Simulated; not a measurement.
## Defects and dopants in LuBRh3

Calculated with a plane-wave PAW code (scalar-relativistic, PAW set soft_2), not measured. The host crystal, relaxed (Kohn–Sham gap 0.00 eV):

Space group Pm-3m (No. 221). a = 4.121 Å, b = 4.121 Å, c = 4.121 Å, α = 90.00°, β = 90.00°, γ = 90.00°
| atom | site | symmetry | x | y | z |
| --- | --- | --- | --- | --- | --- |
| Lu | 1a | m-3m | 0.0000 | 0.0000 | 0.0000 |
| Rh | 3c | 4/mm.m | 0.0000 | 0.5000 | 0.5000 |
| B | 1b | m-3m | 0.5000 | 0.5000 | 0.5000 |

Atoms are relaxed in small periodic supercells at the host's cell. Formation energies are those of the neutral defect, with atoms from and to the elements' standard states and no corrections; they are left out where an element with a U changes, an open 4f shell is known to end too high at times, atoms moved far or the cell holds a carrier in a band. Distances are those to the atoms of the nearest element, out to 1.25 times the shortest (mean and range); atoms of other elements can lie among them. They are left out where the atom moved off its site or the cell is too small to hold the shell. Moments under 0.05 μB aren't shown.

```csv
defect,method,host atoms,formation energy (eV),"nearest element, host → defect (Å)",notes
Bi on a Lu site,PBEsol,20,?,?,b
Rh vacancy,PBEsol,20,1.68,2 B: 2.06 → 1.83,a
Lu vacancy,PBEsol,20,6.60,12 Rh: 2.91 → 2.90,b
```

Notes: a, atoms kept the symmetry of the start, so a distorted state could lie lower; b, one start alone.

Task: What does the calculation give for the withheld row?

Result: formation energy (eV): 3.13; nearest element, host → defect (Å): 12 Rh: 2.91 → 2.92.

Among the PBEsol rows the formation energy rises in the order Rh vacancy (1.68), Bi on a Lu site (3.13), Lu vacancy (6.60).

Caveats: small cells.

Wall-clock times, where recorded: PBEsol single point (3 runs, 20 atoms), 4.6 to 9.2 s each; PBEsol cell relaxation (3 runs, 5 atoms), 8.2 to 13 s each; PBEsol relaxation (3 runs, 19 to 20 atoms), 54 s to 5.7 min each. They ran on 8 threads of AMD EPYC 7R43 (Zen 3) or Arm Neoverse V1. Launch command: `dft run input.yaml --threads 8 --pin off --max-ram 14336MiB --backend cpu --events-out ev --progress --plain --runs-dir out`. Each time covers all that its run computed. The machines were shared, so the times are rough. The program was a development build.
